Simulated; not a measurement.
Computed with an electronic-structure code, DFT PBE, scalar-relativistic, plane waves, PAW. Cutoff 420 eV, Γ-centred meshes of about 0.25 Å⁻¹ or finer for metals and 0.3 Å⁻¹ for insulators (2π included), Gaussian smearing. No spin polarisation.

Temperature and zero-point effects are left out.

Two forms of CaAlBrCl3 were relaxed alike.

A.

```yaml
crystal:
  lattice:
    - [5.61862, 0.00000, 0.00000]
    - [0.00000, 5.61862, 0.00000]
    - [0.00000, 0.00000, 5.16161]
  atoms:
    - { symbol: Ca, position: [0.50000, 0.50000, 0.50000] }
    - { symbol: Al, position: [0.00000, 0.00000, 0.50000] }
    - { symbol: Br, position: [0.00000, 0.00000, 0.00000] }
    - { symbol: Cl, position: [0.00000, 0.50000, 0.50000] }
    - { symbol: Cl, position: [0.50000, 0.50000, 0.00000] }
    - { symbol: Cl, position: [0.50000, 0.00000, 0.50000] }
```

B.

```yaml
crystal:
  lattice:
    - [-2.78928, 2.78928, 5.22322]
    - [2.78928, -2.78928, 5.22322]
    - [2.78928, 2.78928, -5.22322]
  atoms:
    - { symbol: Ca, position: [0.00615, 0.00615, 0.00000] }
    - { symbol: Al, position: [0.52589, 0.52589, 0.00000] }
    - { symbol: Br, position: [0.28219, 0.28219, 0.00000] }
    - { symbol: Cl, position: [0.02147, 0.52146, 0.50000] }
    - { symbol: Cl, position: [0.52146, 0.02147, 0.50000] }
    - { symbol: Cl, position: [0.74786, 0.74786, 0.00000] }
```

Task: Which placement of the atoms is lower in energy, and by how much?

Result: A is lower, by 33 meV/atom. The two share one framework of sites and differ in which element sits where. A has space group P4/mmm (No. 123), 27.2 Å³/atom and no gap on its mesh; B has space group I4mm (No. 107), 27.1 Å³/atom and no gap. Counting Br or Cl atoms around Al and Ca (for each partner element, those within 1.25 times its shortest distance or 1.15 times the sum of covalent radii, where it is the nearest in units of that sum or under 1.3; a plus sign parts groups by distance over the sum of covalent radii), A and B both have Ca 6, Al 2+4. In A, Ca is surrounded by 2 Cl at 2.58 Å and 4 Cl at 2.81 Å; Al has 2 Br at 2.58 Å and 4 Cl at 2.81 Å; Br is surrounded by 2 Al at 2.58 Å; Cl on a site of symmetry mmm has 2 Al at 2.81 Å and 2 Ca at 2.81 Å; 1 more site not described. In B, Ca is surrounded by 5 Cl at 2.70–2.79 Å and 1 Br at 2.88 Å; around Al lie 1 Cl at 2.32 Å, 1 Br at 2.55 Å and 4 Cl at 2.79 Å; around Br lie 1 Al at 2.55 Å and 1 Ca at 2.88 Å; Cl on a site of symmetry 2mm is surrounded by 2 Al at 2.79 Å and 2 Ca at 2.79 Å; 1 more site not described. Both come from trial cells of a structure search, whose lowest cell (P1, 31.3 Å³/atom) lies 148 meV/atom below the lower of the two.

In P4/mmm, I4mm an odd number of electrons in the primitive cell allows no gap without spin; a larger cell or a magnetic state could open one. Cells relaxed within their symmetry can be saddle points.

Cost: 3 of the runs behind this (PBE cell relaxation; inputs of 6 to 12 atoms) took 35 s to 5.2 min of wall time each, on 1 to 4 threads of Arm Neoverse V1. Launch command of the longest: `dft run input.yaml --threads 4 --pin off --max-ram 10240MiB --backend cpu --events-out ev --progress --plain --runs-dir out`. The hosts were shared, so the times are rough. The program was a development build.
